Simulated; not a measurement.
PdAu:

```xyz
2
Lattice="3.0511 0.0000 0.0000 -1.5256 2.6423 0.0000 0.0000 0.0000 4.5750" Properties=species:S:1:pos:R:3 pbc="T T T"
Pd    0.0000    0.0000    2.2875
Au    1.5256    0.8808    0.0000
```

The cell was built by a generator and needn't be a form met in nature.

```yaml
Program: an electronic-structure code
Task: relaxation of cell and atoms
Functional: PBE0
Potentials_or_basis: built-in PAW
Cutoff: "420 eV (not typed: the program's choice for these potentials)"
k_mesh: 5 × 5 × 3
Occupations: fermi-dirac, width 0.05 eV
Spin: no spin polarisation
```

At the start: volume 18.44 Å³/atom.

Q: Where does the relaxation end?

A: It ends after 6 steps and the volume is 16.53 Å³/atom (-10.4 %); space group P-6m2 (No. 187, to 0.05 Å).

The path:
```
step  energy change (eV)  largest force (eV/Å)  volume (Å³)
   1              0.0000                0.0000        36.88
   2             -0.1468                0.0000        32.15
   3             -0.1650                0.0000        33.33
   4             -0.1676                0.0000        33.10
   5             -0.1679                0.0000        33.05
   6             -0.1625                0.0000        33.05
```

Final structure:
```cif
data_structure
_symmetry_space_group_name_H-M 'P 1'
_symmetry_Int_Tables_number 1
_cell_length_a 2.9007
_cell_length_b 2.9007
_cell_length_c 4.5362
_cell_angle_alpha 90.000
_cell_angle_beta 90.000
_cell_angle_gamma 120.000
_cell_volume 33.05
loop_
_atom_site_label
_atom_site_type_symbol
_atom_site_fract_x
_atom_site_fract_y
_atom_site_fract_z
_atom_site_occupancy
Pd1 Pd 0.00000 0.00000 0.50000 1
Au1 Au 0.66667 0.33333 0.00000 1
```

Caveat: the k mesh is coarse (spacing up to 0.48 Å⁻¹), so the values aren't converged, least of all with exact exchange; the plane-wave basis is chosen anew once the cell has moved, so the energies of steps on either side of that aren't comparable; the PAW data sets come from PBE, with cores solved anew for the run's functional, which leaves a small shift of forces and pressure.

Time and hardware: the PBE0 cell relaxation behind this (2 atoms in its input) took 47 s of wall time on one NVIDIA H100 GPU, with 2 threads of AMD EPYC 7R13 (Zen 3). The host was shared, and the program was a development build.
